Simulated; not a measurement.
Theory: DFT PBE, scalar-relativistic, plane waves, PAW, and for the lanthanide a 4f-in-core norm-conserving potential. Cutoff 770 eV, Γ-centred meshes of about 0.25 Å⁻¹ or finer for metals and 0.3 Å⁻¹ for insulators (2π included), Gaussian smearing. No spin polarisation.

These are static total energies at zero pressure.

Two relaxed structures of ErB4:

1.

```
Er B
1.0
     4.06341    0.00000    0.00000
     0.00000    4.06341    0.00000
     0.00000    0.00000    3.36266
Er B
1 4
Direct
  0.50000 0.50000 0.00000
  0.70309 0.00000 0.50000
  0.29691 0.00000 0.50000
  0.00000 0.70309 0.50000
  0.00000 0.29691 0.50000
```

2.

```
Er B
1.0
     4.47078    0.00000    0.00000
    -2.23539    3.87180    0.00000
     0.00000    0.00000    3.30162
Er B
1 4
Cartesian
  0.0000 0.0000 1.6508
  2.2354 0.3540 0.0000
  3.0465 1.7589 0.0000
  1.4243 1.7589 0.0000
  0.0000 2.5812 0.0000
```

Problem. Which would you expect to be lower, and how large is the difference?

Solution. Cell 2 is lower, by 27 meV/atom. Cell 1 has space group P4/mmm (No. 123), 11.1 Å³/atom and no gap on its mesh; cell 2 has space group P-6m2 (No. 187), 11.4 Å³/atom and no gap. Counting B atoms around Er (those within 1.25 times the shortest such distance or 1.15 times the sum of covalent radii, 1.27 where that leaves under three; a plus sign parts nearer from farther groups), cell 1 has Er 16 and cell 2 has Er 12+6. Cell 1 and cell 2 both hold B–B nets. In cell 1, Er is surrounded by 16 B at 2.76 Å; B has 3 B at 1.65–1.71 Å, 1 B at 2.41 Å and 4 Er at 2.76 Å. In cell 2, Er is surrounded by 12 B at 2.80 Å and 6 B at 3.06 Å; around B on a site of symmetry mm2 lie 3 B at 1.62–1.64 Å and 4 Er at 2.80 Å; around B on a site of symmetry -6m2 lie 3 B at 1.64 Å and 6 Er at 3.06 Å. Both come from trial cells of a structure search, whose lowest cell (Pmma, 11.3 Å³/atom) lies 58 meV/atom below the lower of the two. The part of the Crystallography Open Database at hand lists ErB4 in space group No. 127, which no cell shown has.

The k mesh leaves some 4 meV/atom of noise in the energy of each metallic cell. With atoms moved at random, cell 1 (by 78 meV/atom) fell into a lower structure. Cell 2 had no clear such test and can be a saddle point. Some candidate types were left out of the draw beforehand, so a known form may be missing.

The lanthanide is trivalent by construction, without f bands, f moments or other valences.

Timing: 3 of the runs behind this (PBE cell relaxation; inputs of 5 to 10 atoms) took 20 to 99 s of wall time each, on one thread of Intel Xeon 6975P-C (Granite Rapids). Launch command: `dft run input.yaml --threads 1 --pin off --max-ram 2816MiB --backend cpu --events-out ev --progress --plain --runs-dir out`. The hosts were shared with other jobs. The program was a development build.
